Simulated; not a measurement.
A run on MgTe in the rocksalt structure left the output below. The starting cell comes from a relaxation with r2SCAN.

The cell given to it:
```xyz
2
Lattice="0.0000 2.9754 2.9754 2.9754 0.0000 2.9754 2.9754 2.9754 0.0000" Properties=species:S:1:pos:R:3 pbc="T T T"
Mg    0.0000    0.0000    0.0000
Te    2.9754    2.9754    2.9754
```

Output, abridged:
```
Pseudopotential: Mg, paw, valence charge 10, recommended cutoff 420 eV (normal)
Pseudopotential: Te, paw, valence charge 16, recommended cutoff 420 eV (normal)
Functional definition: HSE06
Crystal: 2 atoms, lattice volume = 52.683 Å³
Basis set: ecut = 420 eV, 965 PW (Γ)
Bands: 17, of which v1, the nominal top of the filled ones, is band 13 counted from 1 (12 counted from 0)
Symmetry: 48 space group operations
Space group: Fm-3m (ITA 225)
k-points: 8 of 64
Exchange kernel: α = 0.2500, screened, ω = 0.2079 Å⁻¹, Wigner–Seitz truncation, v(0) = 1033.1463 eV·Å³, q-mesh 4×4×4
preconditioner: auto → none  [insulator: Δε(μ)=1.072 eV  σ=0.020 eV  ℏωp=14.5 eV]
relax step 1: F+E_penalty+E_count = -8910.26134911 eV  P = -0.095 GPa  Ω = 52.683 Å³
relax step 2: F+E_penalty+E_count = -8910.26139218 eV  P = +0.036 GPa  Ω = 52.545 Å³
relax step 3: F+E_penalty+E_count = -8910.26137224 eV  P = +0.036 GPa  Ω = 52.545 Å³  (SCF on a basis re-selected at this cell)
Free energy (F): -8910.261372 eV
Fermi energy:    7.785184 eV
--- Stress (GPa, compression-positive) ---
        0.035884       0.000000       0.000000
        0.000000       0.035884       0.000000
        0.000000       0.000000       0.035884
  P = ⅓ Tr σ = 0.0359 GPa (0.359 kbar)
--- Relaxed structure (2 steps of the walk, 2 accepted, 1 SCFs on fresh bases) ---
  F+E_penalty+E_count = -8910.26137224 eV
  cell:  # Å, volume = 52.5452 Å³
    - [0.000000, 2.972813, 2.972813]
    - [2.972813, 0.000000, 2.972813]
    - [2.972813, 2.972813, 0.000000]
  atoms:
    - { symbol: Mg, position: [0.000000, 0.000000, 0.000000] }
    - { symbol: Te, position: [0.500000, 0.500000, 0.500000] }
```

**Question.** Write the input file that gave this output.

**Answer.**
```yaml
crystal:
  # lattice and atoms as above
kpoints:
  mp_grid: { grid: [4, 4, 4] }
hamiltonian:
  xc: hse06
scf:
  occupations: { method: fermi_dirac, width: 0.02 }
relax:
  f_tol: 0.005
  cell: {}
```
The relax steps with a changing cell volume need the relax block with cell. This is the file that was run; thresholds and some counts can't be read off the log exactly.

Command: `dft run input.yaml --threads 2 --pin off --max-ram 2211MiB --backend cpu --events-out ev --progress --plain --runs-dir out`.

**Question.** It took 15 s on 2 threads of Arm Neoverse V2, with other jobs on the host, load about 0.1 per core. What peak of host memory did it reach?

**Answer.** About 0.67 GiB.

Computed, not measured; no magnetism was allowed, and whether the structure is a known phase isn't checked.
